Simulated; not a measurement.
These are results of an electronic-structure code, DFT PBE, scalar-relativistic, plane waves, PAW, not measurements. Settings: cutoff 420 eV, Γ-centred meshes spaced at most about 0.3 Å⁻¹, and about 0.25 Å⁻¹ or finer for metals (2π included), Gaussian smearing. Spin is collinear in cells that carry moments; the others ran without spin or lost their moments.

Temperature and zero-point effects are left out.

Two forms of Ga₃Mo were relaxed alike.

A. (parallel moments up to 0.6 μB)

```
Ga Mo
1.0
    -1.90817    1.90817    4.24915
     1.90817   -1.90817    4.24915
     1.90817    1.90817   -4.24915
Ga Mo
3 1
Direct
  0.75000 0.25000 0.50000
  0.25000 0.75000 0.50000
  0.50000 0.50000 0.00000
  0.00000 0.00000 0.00000
```

B. (no moments)

```
Ga Mo
1.0
     5.04518    0.00000    0.00000
     0.00000    5.04518    0.00000
     0.00000    0.00000    5.04518
Ga Mo
6 2
Cartesian
  0.0000 2.5226 1.2613
  0.0000 2.5226 3.7839
  1.2613 0.0000 2.5226
  3.7839 0.0000 2.5226
  2.5226 3.7839 0.0000
  2.5226 1.2613 0.0000
  0.0000 0.0000 0.0000
  2.5226 2.5226 2.5226
```

Problem. Which is lower in energy, and by how much?

Solution. A is lower, by 213 meV/atom. A has the TiAl3 (D0_22) type, space group I4/mmm (No. 139), 15.5 Å³/atom and no gap on its mesh; B has the A15 type, space group Pm-3n (No. 223), 16.1 Å³/atom and no gap. Counting all near atoms (those within 1.25 times the shortest distance at each site; a plus sign parts nearer from farther groups), A has Ga 12, Mo 12 and B has Ga 2+12, Mo 12. Their magnetic states differ too, which can make part of the margin. The denser one is the lower, and pressure would at first widen the difference. Both come from invented guesses. The lowest form computed isn't among them: it has space group P4_2/mnm (No. 136), 19.9 Å³/atom and lies 36 meV/atom below the best shown.

The magnetic state reached may not be the lowest. Cells relaxed within their symmetry can be saddle points. Some structure types and database cells were kept out of the candidates from the start, so a known form may be missing.
